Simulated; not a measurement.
Relaxed sheet of Nb₂NF₂ (a trial structure of the M2XT2 hcp type), cell area A = 7.544 Å²:

```yaml
crystal:
  lattice:
    - [2.95143, 0.00000, 0.00000]
    - [-1.47572, 2.55602, 0.00000]
    - [0.00000, 0.00000, 35.06824]
  periodic: [true, true, false]
  atoms:
    - { symbol: Nb, position: [0.33333, 0.66667, 0.52307] }
    - { symbol: Nb, position: [0.66667, 0.33333, 0.44647] }
    - { symbol: N, position: [0.00000, 0.00000, 0.48477] }
    - { symbol: F, position: [0.00000, 0.00000, 0.56486] }
    - { symbol: F, position: [0.00000, 0.00000, 0.40468] }
```

All numbers below come from DFT PBE+D3(BJ), scalar-relativistic, plane waves, PAW. Cutoff 420 eV; k points 15×15×1 on the computed 5-atom cell (Γ-centred); Gaussian smearing, width 0.10 eV; no spin polarisation. No periodic images along c.

Under biaxial strain, atoms relaxed, stress positive in compression; ΔE is the free energy at this smearing, of which the stress is the derivative:

```csv
strain (%),σxx (N/m),σyy (N/m),ΔE (meV/cell),thickness (Å)
-2,6.504,6.504,59.70,5.711
+2,-5.807,-5.807,57.03,5.535
```

Task: Which in-plane elastic constants follow from the stresses?

Result: With εxx = εyy = ε the tension along x is (C11 + C12)ε. The central difference gives C11 + C12 = (6.504 − (-5.807))/0.04 = 307.8 N/m and C22 + C12 = 307.8 N/m. The layer modulus for a change of area, (C11 + C22 + 2C12)/4, is 153.9 N/m.

Task: Do the energies agree?

Result: The second difference [ΔE(−ε) + ΔE(+ε)]/(A·ε²) = (59.70 + 57.03) meV/(7.544 Å² × 0.0004) × 16.02 N/m per eV/Å² = 619.7 N/m should equal C11 + C22 + 2C12 = 615.5 N/m; they differ by 0.7 %, so the two routes agree. The stress in compression and in tension differ in size because of the third-order constants.

Task: The unstrained thickness between the outer atoms is 5.617 Å. How does it respond?

Result: d ln t/dε = (5.535 − 5.711)/(5.617 × 0.04) = -0.78: the sheet thins as it is stretched, as its bonds turn towards the plane.

Spin polarisation was left out, and a magnetic state may lie lower.

Wall time of the runs with 5 atoms in the input, where recorded: PBE+D3(BJ) relaxation (5 runs), 40 to 62 s each; PBE+D3(BJ) cell relaxation, 50 s. They ran on one thread (processor not recorded). This isn't a like-for-like benchmark. The program was a development build.
